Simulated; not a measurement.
Computed with DFT PBE, scalar-relativistic, plane waves, PAW. Cutoff 420 eV, Γ-centred meshes of about 0.25 Å⁻¹ or finer for metals and 0.3 Å⁻¹ for insulators (2π included), Gaussian smearing. No spin polarisation.

Relaxed structures of ZrAs₂, with energies over the first row. Coordination counts As atoms around Zr (those within 1.25 times the shortest such distance or 1.15 times the sum of covalent radii; a plus sign parts nearer from farther groups).

```json
{"#": "1", "form": "I4/mmm", "sites": "Zr 2a; As 4e", "V (Å³/atom)": "18.6", "coordination": "Zr 10", "ΔE (meV/atom)": "0"}
{"#": "2", "form": "Ni2In type, P6_3/mmc", "sites": "Zr 2c; As 2d, 2a", "V (Å³/atom)": "19.2", "coordination": "Zr 5+6", "ΔE (meV/atom)": "212"}
```

A further structure, relaxed alike:

```
Zr As
1.0
    -1.88064    1.88064    8.30595
     1.88064   -1.88064    8.30595
     1.88064    1.88064   -8.30595
Zr As
2 4
Direct
  0.63710 0.63710 0.00000
  0.36290 0.36290 0.00000
  0.19263 0.19263 0.00000
  0.80737 0.80737 0.00000
  0.50000 0.00000 0.50000
  0.00000 0.50000 0.50000
```

Question: Place it among the others.

Answer: It is the lowest, 35 meV/atom below row 1, with space group I4/mmm (No. 139) and 19.6 Å³/atom. Counting As atoms around Zr, this cell has Zr 9 and row 1 has Zr 10. Zr has 9 As at 2.82–2.95 Å; As on a site of symmetry 4mm has 5 Zr at 2.82–2.83 Å; As on a site of symmetry mmm is surrounded by 4 As at 2.66 Å and 4 Zr at 2.95 Å.

Trial moments fell under 0.15 μB along the way in I4/mmm and P6_3/mmc; another start might hold them. With atoms moved at random, the further cell ended within 5 meV/atom of its own energy, in a cell of lower symmetry. Other cells relaxed within their symmetry can be saddle points. The part of the Crystallography Open Database at hand lists ZrAs2 in space group No. 62, which no cell shown has. Some structure types and database cells were kept out of the candidates from the start, so a known form may be missing.

Wall-clock times, where recorded: PBE single point (3 runs, 3 to 6 atoms), 11 to 40 s each on one thread; PBE cell relaxation (3 runs, 3 to 6 atoms), 64 s to 6.8 min each on one thread; PBE phonon run, 20 min on 3 threads. They ran on Arm Neoverse V1. Launch command of the longest: `dft run input.yaml --threads 3 --pin off --max-ram 7680MiB --backend cpu --events-out ev --progress --plain --runs-dir out`. Each time covers all that its run computed. The hosts were shared with other jobs. The program was a development build.
